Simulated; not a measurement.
## BeTe single point

input.yaml

```yaml
crystal:
  lattice:
    - [3.952096, 0.0, 0.0]
    - [0.011987, -3.910414, 0.0]
    - [0.0, 0.0, 32.08794879]
  atoms:
    - { symbol: Be, position: [0.394588, 0.616497, 0.30697322] }
    - { symbol: Be, position: [0.93278, 0.116174, 0.39350613] }
    - { symbol: Be, position: [0.457943, 0.582835, 0.47995842] }
    - { symbol: Be, position: [0.019024, 0.079303, 0.56531011] }
    - { symbol: Be, position: [0.517017, 0.564969, 0.65157405] }
    - { symbol: Be, position: [0.057549, 0.060137, 0.7346942] }
    - { symbol: Te, position: [0.366434, 0.097651, 0.2653058] }
    - { symbol: Te, position: [0.912309, 0.637225, 0.35454274] }
    - { symbol: Te, position: [0.439773, 0.127042, 0.43619913] }
    - { symbol: Te, position: [0.008966, 0.584805, 0.52192354] }
    - { symbol: Te, position: [0.511157, 0.113436, 0.6078387] }
    - { symbol: Te, position: [0.026186, 0.590913, 0.69642118] }
kpoints:
  mp_grid: { grid: [5, 5, 1], shift: [0.0, 0.0, 0.0] }
magnetization:
  spin_polarized: false
scf:
  occupations: { method: fermi_dirac }
  lower_state_search: "off"
  max_iter: 200
hamiltonian:
  pseudopotentials: { kind: paw }
  xc: pbe
basis:
  ecutwfc: 420
  fft_grid_basis: typed
efield:
  axis: 3
  dipole_correction: true
output:
  forces: true
  stress: true
  eigenvalues: true
  populations: true
  elf: true
  write_potential: true
  volumetric_format: npy
  dos:
    e_range: [-12, 8]
    de: 0.05
    projected: { site_lists: { Be: [Be], Te: [Te] } }
    method: { smearing: { sigma: 0.1, scheme: gaussian } }
  write_potential_components: true
checkpoint:
  read: saved_state
```

The run starts from an earlier solution of this cell. 

Parts of the output:

```
SCF iter   1: F=—  Δρ=2.66e-3  dr2=2.17e0  p=0.184 e·Å  D=6.71e-2 V/Å  ΔV_dip=-2.15 eV  dr2_dipole=2.06e0  V_vac-E_F(+/−)=3.59/5.74 eV
SCF iter   2: F=—  Δρ=6.64e-4  dr2=2.45e-2  p=0.177 e·Å  D=6.45e-2 V/Å  ΔV_dip=-2.07 eV  dr2_dipole=4.86e-3  V_vac-E_F(+/−)=3.79/5.86 eV  defer=2
SCF iter   3: F=—  Δρ=4.71e-4  dr2=1.02e-2  p=0.173 e·Å  D=6.32e-2 V/Å  ΔV_dip=-2.03 eV  dr2_dipole=2.94e-3  V_vac-E_F(+/−)=3.84/5.87 eV  defer=6
SCF iter   4: F=—  Δρ=2.25e-4  dr2=3.09e-3  p=0.171 e·Å  D=6.24e-2 V/Å  ΔV_dip=-2.00 eV  dr2_dipole=1.30e-3  V_vac-E_F(+/−)=3.86/5.87 eV  defer=6
SCF iter   5: F=—  Δρ=1.56e-4  dr2=7.89e-4  p=0.168 e·Å  D=6.12e-2 V/Å  ΔV_dip=-1.96 eV  dr2_dipole=2.82e-4  V_vac-E_F(+/−)=3.90/5.87 eV  defer=6
SCF iter   6: F=—  Δρ=5.74e-5  dr2=6.92e-5  p=0.166 e·Å  D=6.06e-2 V/Å  ΔV_dip=-1.94 eV  dr2_dipole=3.03e-5  V_vac-E_F(+/−)=3.92/5.87 eV  defer=6
SCF iter   7: F=—  Δρ=1.94e-5  dr2=6.57e-6  p=0.165 e·Å  D=6.04e-2 V/Å  ΔV_dip=-1.94 eV  dr2_dipole=7.93e-7  V_vac-E_F(+/−)=3.93/5.87 eV  defer=5
SCF iter   8: F=—  Δρ=7.11e-6  dr2=1.12e-6  p=0.165 e·Å  D=6.03e-2 V/Å  ΔV_dip=-1.94 eV  dr2_dipole=3.95e-7  V_vac-E_F(+/−)=3.93/5.87 eV  defer=5
SCF iter   9: F=—  Δρ=3.02e-6  dr2=4.22e-7  p=0.165 e·Å  D=6.03e-2 V/Å  ΔV_dip=-1.93 eV  dr2_dipole=3.58e-7  V_vac-E_F(+/−)=3.93/5.87 eV  defer=5
SCF iter  10: F=-42436.3737 eV  Δρ=1.40e-6  dr2=4.40e-8  p=0.165 e·Å  D=6.03e-2 V/Å  ΔV_dip=-1.93 eV  dr2_dipole=2.03e-8  V_vac-E_F(+/−)=3.93/5.87 eV
Free energy (F): -42436.3737 eV
Harris-Foulkes:  -42436.3737 eV  (|F-HF|=1.72e-8)
Internal energy: -42436.2074 eV  (E = F + TS)
E sigma→0 (E₀):  -42436.2905 eV
Entropy (-TS):   -0.1664 eV (-13.863 meV/atom)
Fermi energy:    2.0860 eV
Dipole field:    D = 0.0602 V/Å  (p = 0.1649 e·Å, saw-weighted, corrected)
Work function:   Φ+ = 3.9336 eV   Φ− = 5.8645 eV
Levels:          The Fermi level and band energies are counted from a zero that moves with the ramp; work functions are not
--- Per-component energies (eV) ---
  E_band       = -2246.5627
  E_kinetic    = 1201.5836
  E_local      = -95318.8099  (includes V_loc(G=0)·N_el)
  E_nonlocal   = -1829.3231
  E_hartree    = 48368.4222
  E_xc         = -859.5398
  E_vxc        = -743.7483  (∫ρ·V_xc dr)
  E_paw        = -28336.2586  (= ΣΔE_a)
  E_vpaw       = -2296.2541  (= ΣTr[D̂ρ^β])
  E_aug_tail   = -0.0011  (compensation charges beyond the density's cutoff)
  E_efield     = 0.0050  (sawtooth field / dipole correction)
  E_vefield    = 3.1385  (∫n·V_field dr)
  E_ewald      = 34337.7144
  E_smearing   = -0.1664  (= −TS)
--- Forces (eV/Å), atoms counted from 1 ---
  atom   1  Be     0.2032     0.4581     0.3515
  atom   2  Be     0.0694    -0.7867     0.4826
  atom   3  Be     1.2392    -1.0526    -0.4926
  atom   4  Be    -0.2513    -0.2353    -0.1983
  atom   5  Be     0.1309    -1.2574     0.2564
  atom   6  Be     0.0074    -1.2231     0.2432
  atom   7  Te     0.1545    -0.5984    -0.3158
  atom   8  Te    -0.2154     0.9138    -1.1836
  atom   9  Te     0.0526     1.1408     0.1158
  atom  10  Te    -1.4486    -0.0498     0.7229
  atom  11  Te     0.2695     1.4399     0.0643
  atom  12  Te    -0.2113     1.2508    -0.0464
--- Stress (GPa, compression-positive) ---
        0.7783      -0.0182      -1.2312
       -0.0182       2.7738      -1.4714
       -1.2312      -1.4714       2.3448
  P = ⅓ Tr σ = 1.9657 GPa (19.657 kbar)
--- Löwdin populations: 12 sites ---
  site symbol       q [e]
     0     Be      0.7000
     1     Be      0.6822
     2     Be      0.6856
     3     Be      0.6936
     4     Be      0.7012
     5     Be      0.9307
     6     Te     16.5576
     7     Te     16.8333
     8     Te     16.8856
     9     Te     16.8992
    10     Te     16.9004
    11     Te     16.8994
  spilling = 0.0244 (of n_electrons = 108.0000)
```

Origin: a slab in vacuum, so it need not be a known compound. Caveats: the exchange-correlation potential is rough where the density is thin; the k mesh is coarse if the cell is a metal; atoms or cell far from equilibrium; stress is the mean over slab and vacuum.

Time and hardware: the run behind this (12 atoms in its input) took 68 s of wall time on 2 threads (processor not recorded). The program was a development build.
